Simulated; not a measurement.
**ZrS (rocksalt type): how the settings move a single-point run**

How sensitive is a single-point run of ZrS (rocksalt type) to its settings? A reference run comes first, then two runs with altered input.

Program: an electronic-structure code. Level of theory: reference: DFT, PBE, PAW with the program's default frozen-core files, scalar-relativistic. These are calculated values, not measurements.

## (1) Starting point

Symmetry: Fm-3m, No. 225, cubic system. Conventional cell: a = 5.085 Å, b = 5.085 Å, c = 5.085 Å, α = 90.00°, β = 90.00°, γ = 90.00°. Zr (site symmetry m-3m) is surrounded by 6 S at 2.54 Å. S (site symmetry m-3m) is surrounded by 6 Zr at 2.54 Å.

Coordinates:

```cif
data_structure
_symmetry_space_group_name_H-M 'P 1'
_symmetry_Int_Tables_number 1
_cell_length_a 3.5959
_cell_length_b 3.5959
_cell_length_c 3.5959
_cell_angle_alpha 60.000
_cell_angle_beta 60.000
_cell_angle_gamma 60.000
_cell_volume 32.88
loop_
_atom_site_label
_atom_site_type_symbol
_atom_site_fract_x
_atom_site_fract_y
_atom_site_fract_z
_atom_site_occupancy
Zr1 Zr 0.00000 0.00000 0.00000 1
S1 S 0.50000 0.50000 0.50000 1
```

## (2) Baseline

input.yaml

```yaml
crystal:
  lattice:
    - [0.0, 2.542713475, 2.542713475]
    - [2.542713475, 0.0, 2.542713475]
    - [2.542713475, 2.542713475, 0.0]
  atoms:
    - { symbol: Zr, position: [0.0, 0.0, 0.0] }
    - { symbol: S, position: [0.5, 0.5, 0.5] }
kpoints:
  mp_grid: { grid: [15, 15, 15] }
  band_path:
    path:
      - [0.0, 0.0, 0.0]
      - [0.5, 0.0, 0.5]
      - [0.625, 0.25, 0.625]
      - [0.375, 0.375, 0.75]
      - [0.0, 0.0, 0.0]
      - [0.5, 0.5, 0.5]
      - [0.5, 0.25, 0.75]
      - [0.5, 0.0, 0.5]
    npoints: 8
scf:
  occupations: { method: fermi_dirac, width: 0.08 }
hamiltonian:
  xc: pbe
  pseudopotentials: { kind: paw }
output:
  forces: true
  stress: true
  eigenvalues: true
  populations: true
  dos: { projected: true, de: 0.2, e_range: [-14, 8] }
```

The run is started by

```console
$ dft run input.yaml --threads 1 --pin off --max-ram 2048MiB --backend cpu --events-out ev --progress --plain --runs-dir out
```

## (3) Changing settings: chi_scale 0.1

input.yaml, as its differences from that of step 2:

```diff
@@ -23,2 +23,3 @@
   occupations: { method: fermi_dirac, width: 0.08 }
+  initial_density: { chi_scale: 0.1 }
 hamiltonian:
@@ -31,2 +32 @@
   populations: true
-  dos: { projected: true, de: 0.2, e_range: [-14, 8] }
```

## (4) Changed: dr2_threshold 1.0e-05

input.yaml, as its differences from that of step 2:

```diff
@@ -23,2 +23,3 @@
   occupations: { method: fermi_dirac, width: 0.08 }
+  convergence: { dr2_threshold: 1.0e-05 }
 hamiltonian:
@@ -31,2 +32 @@
   populations: true
-  dos: { projected: true, de: 0.2, e_range: [-14, 8] }
```

Before running it: what results should come out? Wanted: for each run, ending; energy change; pressure; gap; force.

The runs gave:

```
                     run     ending  energy change  pressure (GPa)  gap (eV)  force (eV/Å)  cycles   time
               reference  converged              0            13.4      0.00          0.00       7  2.9 s
        1: chi_scale 0.1  converged   0.0 meV/atom            13.4      0.00          0.00       7    3 s
2: dr2_threshold 1.0e-05  converged   0.0 meV/atom            13.4      0.00          0.00       6    3 s
```

Times don't compare one to one where runs were asked for different outputs or read a saved state (see the inputs); cycles may leave out searches for a lower state.

Residual by cycle in the longest SCF loop of each run; runs are numbered as in the table. The quantity is the density residual dr2, in eV.

```
cycle  reference    run 1    run 2
    1    0.00106    0.237  0.00106
    2     8.2e-4    0.105   8.2e-4
    3     6.4e-5  0.00165   6.4e-5
    4     2.4e-5   1.1e-4   2.4e-5
    5     3.6e-6   3.9e-6   3.6e-6
    6     4.5e-7   1.1e-8   4.5e-7
    7     5.5e-8  1.1e-10        -
```

Of the converged runs whose energies compare with the reference's, none moves it noticeably. The structure is not at rest: the sound run finds 13 GPa, so these are no properties of the relaxed crystal. 

Time and hardware: 3 timed runs behind this (inputs of 2 atoms) took 2.9 to 3 s of wall time each, on one thread of Intel Xeon 6975P-C (Granite Rapids). The hosts were shared with other jobs. The program was a development build.
